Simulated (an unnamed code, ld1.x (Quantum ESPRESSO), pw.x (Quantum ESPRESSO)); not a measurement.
# What a changed setting does to a pw.x run (diamond H)

Potential: ultrasoft, ld1.x (Quantum ESPRESSO) 7.5, PBEsol; core none, reference 1s1; waves: 1s (bound): rcut 1.20, rcutus 1.50 bohr; 1s channel at 0.5 Ry: rcut 1.20, rcutus 1.50 bohr; 2p channel at -0.15 Ry: rcut 1.35, rcutus 1.60 bohr; 2p channel at 1.5 Ry: rcut 1.35, rcutus 1.60 bohr; local part: all-electron potential smoothed inside 1.55 bohr (lloc = -1); core correction: none; augmentation: PSQ, radius 0.95 bohr.

The reference run (k-mesh 15³, cutoffs 40/660 Ry, Fermi–Dirac 0.01 Ry, mixing_beta 0.4, conv_thr 1e-9, no spin) gives 0.37 GPa at 3.355 Å³/atom, where all-electron LAPW gives -0.03 GPa. This run, with its own iteration cap, changes ecutwfc to 3, a wrong or extreme entry chosen on purpose.

```
&control
  calculation='scf', prefix='x', pseudo_dir='./', outdir='./tmp', tstress=.true., disk_io='none'
/
&system
  ibrav=0, nat=2, ntyp=1, ecutwfc=3, ecutrho=660, nbnd=8,
  occupations='smearing', smearing='fd', degauss=0.01
/
&electrons
  conv_thr=1e-09, mixing_beta=0.4, electron_maxstep=70
/
ATOMIC_SPECIES
H 1.0 H.UPF
CELL_PARAMETERS angstrom
  0.00000000 1.49703116 1.49703116
  1.49703116 0.00000000 1.49703116
  1.49703116 1.49703116 0.00000000
ATOMIC_POSITIONS crystal
H 0.0000 0.0000 0.0000
H 0.2500 0.2500 0.2500
K_POINTS automatic
15 15 15 0 0 0
```

```bash
pw.x < H.scf.in > H.scf.out
```

Task: How does the run end?

Result: It stops with "memory_report: more bands than PWs!".

```
Message from routine setup:
     using ibrav=0 with symmetry is DISCOURAGED, use correct ibrav instead
     lattice parameter (alat)  =       4.0008  a.u.
     unit-cell volume          =      45.2813 (a.u.)^3
     number of electrons       =         2.00
     number of Kohn-Sham states=            8
     kinetic-energy cutoff     =       3.0000  Ry
     charge density cutoff     =     660.0000  Ry
     scf convergence threshold =      1.0E-09
     Exchange-correlation= PBESOL
     number of k points=   120  Fermi-Dirac smearing, width (Ry)=  0.0100
     Error in routine memory_report (1):
     more bands than PWs!
```

Run time: one of the runs behind this took 0.36 s of wall time on one thread of Arm Neoverse V1. The host was shared with other jobs, which can slow a run.
